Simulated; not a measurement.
Theory: DFT PBE, scalar-relativistic, plane waves, PAW. Settings: cutoff 420 eV, Γ-centred meshes spaced at most about 0.3 Å⁻¹, and about 0.25 Å⁻¹ or finer for metals (2π included), Gaussian smearing. No spin polarisation.

Temperature and zero-point effects are left out.

Task: Order these relaxed structures of AlGa₂N₂ by energy, lowest first, with the energy over the lowest of them.
A.

```xyz
5
Lattice="3.3245 0.0000 0.0000 0.0000 3.3245 0.0000 0.0000 0.0000 7.5266" Properties=species:S:1:pos:R:3 pbc="T T T"
Al    1.6623    1.6623    0.0000
Ga    1.6623    1.6623    5.0562
Ga    1.6623    1.6623    2.4704
N     0.0000    1.6623    3.7633
N     1.6623    0.0000    3.7633
```

B.

```xyz
5
Lattice="-2.0708 2.0708 4.6482 2.0708 -2.0708 4.6482 2.0708 2.0708 -4.6482" Properties=species:S:1:pos:R:3 pbc="T T T"
Al    0.0000    0.0000    4.6482
Ga    0.0000    2.0708    2.3241
Ga    2.0708    0.0000    2.3241
N     0.0000    0.0000    2.8095
N     0.0000    0.0000    6.4868
```

Result: B (0 meV/atom), A (632 meV/atom). Forms: B I4/mmm; A P4/mmm. Counting N atoms around Al and Ga (those within 1.25 times the shortest such distance or 1.15 times the sum of covalent radii, 1.27 where that leaves under three; the shortest distance is added where it exceeds 1.18 times the sum of covalent radii): B has Al 2, Ga 4; A has Al 8 from 4.1 Å, Ga 4. Both come from invented guesses. The lowest form computed isn't among them: it has space group R-3m (No. 166), 13.2 Å³/atom and lies 0.33 eV/atom below the best shown. Even the lowest of the cells shown lies +0.35 eV/atom against the elements.

In I4/mmm, P4/mmm an odd number of electrons in the primitive cell allows no gap without spin; a larger cell or a magnetic state could open one. Cells relaxed within their symmetry can be saddle points. Some types were kept out of the candidates beforehand, so the set may lack a known form.
